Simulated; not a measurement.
Method: DFT PBE, scalar-relativistic, plane waves, PAW. All cells share a 420 eV cutoff and Γ-centred k meshes spaced about 0.3 Å⁻¹ or finer (0.25 for metals, 2π included). No spin polarisation.

All energies are static (0 K, no zero-point motion).

Two relaxed structures of ZnSi2N:

A.

```cif
data_structure
_symmetry_space_group_name_H-M 'Pmm2'
_symmetry_Int_Tables_number 25
_cell_length_a 2.8903
_cell_length_b 3.7034
_cell_length_c 5.5199
_cell_angle_alpha 90.000
_cell_angle_beta 90.000
_cell_angle_gamma 90.000
_cell_volume 59.08
loop_
_atom_site_label
_atom_site_type_symbol
_atom_site_symmetry_multiplicity
_atom_site_Wyckoff_symbol
_atom_site_fract_x
_atom_site_fract_y
_atom_site_fract_z
_atom_site_occupancy
Zn1 Zn 1 a 0.00000 0.00000 0.07725 1
Si1 Si 1 d 0.50000 0.50000 0.45820 1
Si2 Si 1 c 0.50000 0.00000 0.71378 1
N1 N 1 b 0.00000 0.50000 0.27076 1
```

B.

```cif
data_structure
_symmetry_space_group_name_H-M 'Pna2_1'
_symmetry_Int_Tables_number 33
_cell_length_a 6.3634
_cell_length_b 7.1815
_cell_length_c 5.2398
_cell_angle_alpha 90.000
_cell_angle_beta 90.000
_cell_angle_gamma 90.000
_cell_volume 239.45
loop_
_atom_site_label
_atom_site_type_symbol
_atom_site_symmetry_multiplicity
_atom_site_Wyckoff_symbol
_atom_site_fract_x
_atom_site_fract_y
_atom_site_fract_z
_atom_site_occupancy
Zn1 Zn 4 a 0.34753 0.17039 0.44460 1
Si1 Si 4 a 0.42880 0.60024 0.52276 1
Si2 Si 4 a 0.06830 0.60329 0.40989 1
N1 N 4 a 0.46921 0.59318 0.85774 1
```

Question: Which is lower in energy, and by how much?

Answer: A is lower, by 146 meV/atom. A has space group Pmm2 (No. 25), 14.8 Å³/atom and no gap on its mesh; B has space group Pna2_1 (No. 33), 15.0 Å³/atom and no gap. Counting Si or Zn atoms around N (for each partner element, those within 1.25 times its shortest distance or 1.15 times the sum of covalent radii, where it is the nearest in units of that sum or under 1.3; a plus sign parts groups by distance over the sum of covalent radii), A has N 2+2 and B has N 4. A and B both hold Si–Si chains. In A, Zn has 2 N at 2.14 Å and 2 Si at 2.47 Å; around Si on its first site lie 2 N at 1.78 Å and 2 Si at 2.33 Å; N is surrounded by 2 Si at 1.78 Å and 2 Zn at 2.14 Å; 1 more site not described. In B, around Zn lie 2 N at 2.11–2.14 Å and 2 Si at 2.42–2.54 Å; around Si on its first site lie 2 N at 1.76–1.77 Å and 2 Si at 2.37–2.38 Å; N has 2 Si at 1.76–1.77 Å and 2 Zn at 2.11–2.14 Å; 1 more site not described. Both come from trial cells of a structure search, whose lowest cell (Pmm2, 14.9 Å³/atom) lies 10 meV/atom below the lower of the two.

In Pmm2 an odd number of electrons in the primitive cell allows no gap without spin; a larger cell or a magnetic state could open one. Trial moments fell under 0.15 μB along the way in Pmm2 and Pna2_1; another start might hold them. With atoms moved at random, A (by 10 meV/atom) fell into a lower structure. B had no clear such test and can be a saddle point. Some types were kept out of the candidates beforehand, so the set may lack a known form.

Wall time of the runs, where recorded: PBE single point (4 runs, 4 to 16 atoms), 10 to 83 s each on one thread; PBE cell relaxation (3 runs, 4 to 16 atoms), 44 s to 4.7 min each on one thread; PBE phonon run, 3.9 min on 3 threads. They ran on Intel Xeon 6975P-C (Granite Rapids). Launch command of the longest: `dft run input.yaml --threads 1 --pin off --max-ram 2560MiB --backend cpu --events-out ev --progress --plain --runs-dir out`. This isn't a like-for-like benchmark. The hosts were shared with other jobs. The program was a development build.
